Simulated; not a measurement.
All-electron DFT: Si2IF

System: model Si2IF in the rock-salt structure (cell doubled), one site taken by a third element, strained and with atoms displaced, one atom being moved towards a neighbour.

PBE, LAPW, all electrons, scalar-relativistic, point nuclei. Coarse mesh: 1×2×2 (shift 0.0, 0.5, 0.5 mesh steps), σ = 0.15 eV (Fermi–Dirac). In metals such a mesh can move stress, forces and moments by their own size. The run is spin-unpolarised. Holes or spare electrons on the non-metal atoms can carry spin, which this run forbids. Atoms are numbered as listed.

Lattice in Å, fractional positions:
```yaml
crystal:
  lattice:
    - [-5.88333, 0.15706, 5.36890]
    - [0.03601, 2.97751, 2.79899]
    - [-2.96182, 2.88312, 0.05838]
  atoms:
    - { symbol: Si, position: [0.56499, 0.55807, 0.19486] }
    - { symbol: I, position: [0.83196, 0.03405, 0.61823] }
    - { symbol: Si, position: [0.09702, 0.52872, 0.13625] }
    - { symbol: F, position: [0.42863, 0.84664, 0.45464] }
```

Predict the output of the run.


Forces (eV/Å): Si1 (0.986, -1.380, -1.361); I2 (-0.452, 0.335, 0.385); Si3 (-0.102, -0.679, 0.500); F4 (-0.432, 1.724, 0.476).

Stress tensor (GPa, compression positive):
```
 1.78  1.84  2.33
 1.84  6.36 -3.18
 2.33 -3.18  8.70
```

| Item | Value |
| --- | --- |
| All-electron free energy E − TS (its zero hangs on the relativistic scheme and nucleus) | -212148.628 eV |
| Pressure | 5.62 GPa |
| Largest force | 2.175 eV/Å |

Now r2SCAN by all-electron PAW datasets generated for the cell without frozen cores, scalar-relativistic, point nucleus at the same geometry. How do the results move?

Against PBE, the pressure falls by 0.88 GPa to 4.74 GPa, and the forces move by 0.447 eV/Å (r.m.s. over the atoms).

```
atom  Fx (eV/Å)  Fy (eV/Å)  Fz (eV/Å)
 Si1      1.066     -0.765     -1.361
  I2     -0.406      0.350      0.384
 Si3     -0.137     -0.675      0.481
  F4     -0.522      1.090      0.495
```

The same cell and mesh under LDA (PW92) by all-electron full-potential LAPW, scalar-relativistic, point nucleus: what changes?

Against PBE, the pressure decreases by 3.49 GPa to 2.13 GPa, and the forces move by 0.310 eV/Å (r.m.s. over the atoms).

```csv
atom,Fx (eV/Å),Fy (eV/Å),Fz (eV/Å)
Si1,0.952,-0.979,-1.281
I2,-0.438,0.374,0.332
Si3,-0.076,-0.660,0.497
F4,-0.438,1.265,0.453
```
